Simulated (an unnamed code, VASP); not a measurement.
# PbS in VASP and in the unnamed code

Contents of INCAR:

```
SYSTEM = PbS
PREC = Accurate ; ENCUT = 520
EDIFF = 1E-6 ; ISMEAR = 1
SIGMA = 0.2 ; LREAL = .FALSE.
LASPH = .TRUE. ; NELM = 60
ALGO = Fast ; ISIF = 2
LWAVE = .FALSE. ; LCHARG = .FALSE.
LDIPOL = .TRUE. ; IDIPOL = 3
DIPOL = 0.5 0.5 0.329 ; GGA = PE
NBANDS = 28
```

The input KPOINTS:

```
Automatic mesh
0
G
  4 4 1
  0 0 0
```

Contents of POSCAR:

```
PbS
1.0
    4.2169524695      0.0000000000      0.0000000000
    0.0000000000      4.2158818246      0.0000000000
    0.0000000000      0.0000000000     28.8670375036
Pb S
2 2
Direct
    0.0511198776      0.0000000000      0.3786676963
    0.5511198776      0.5000000000      0.2795224625
    0.5488801224      0.5000000000      0.3716141911
    0.0488801224      0.0000000000      0.2865759677
```

Input for the unnamed code:

```yaml
crystal:
  lattice:
    - [4.2169524695, 0.0, 0.0]
    - [0.0, 4.2158818246, 0.0]
    - [0.0, 0.0, 28.8670375036]
  atoms:
    - { symbol: Pb, position: [0.0511198776, 0.0, 0.3786676963] }
    - { symbol: S, position: [0.5488801224, 0.5, 0.3716141911] }
    - { symbol: Pb, position: [0.5511198776, 0.5, 0.2795224625] }
    - { symbol: S, position: [0.0488801224, 0.0, 0.2865759677] }
  periodic: [true, true, false]
kpoints:
  mp_grid: { grid: [4, 4, 1] }
hamiltonian:
  xc: pbe
scf:
  occupations: { method: cold, width: 0.2 }
  n_extra_bands: 5
output:
  forces: true
  stress: true
  eigenvalues: true
```

Alike in both runs: task single point; functional PBE; k mesh 4 × 4 × 1; no spin polarisation.

|  | VASP | unnamed code |
| --- | --- | --- |
| version | VASP 6.6.1 | unnamed code |
| potentials or method | VASP PAW PBE potentials, release 64 (Pb_d, S) | plane waves |
| plane-wave cutoff (eV) | 520 | 420 |
| occupations | methfessel-paxton of order 1, width 0.2 eV | cold, width 0.2 eV |
| valence electrons in the cell | 40 | 40 |

```tsv
	VASP	unnamed code	unnamed code less VASP
gap on the k mesh at the Fermi level (eV)	2.14	2.14	-0.001
rms of the force components (eV/Å)	0.070	0.072	+0.0022
```

Caveats: spin-orbit coupling is left out, which as a rule narrows the gap of such compounds by several tenths of an eV.

Time and hardware:

- unnamed code: 5.3 s of wall time on 4 threads of an Arm Neoverse N1, started by `dft run input.yaml --threads 4 --pin off --max-ram 4608MiB --backend cpu --events-out ev --progress --plain --runs-dir out`.

Each run was timed once on a shared host, so it is rough. A time includes anything else that the run computed. The unnamed code was a development build.
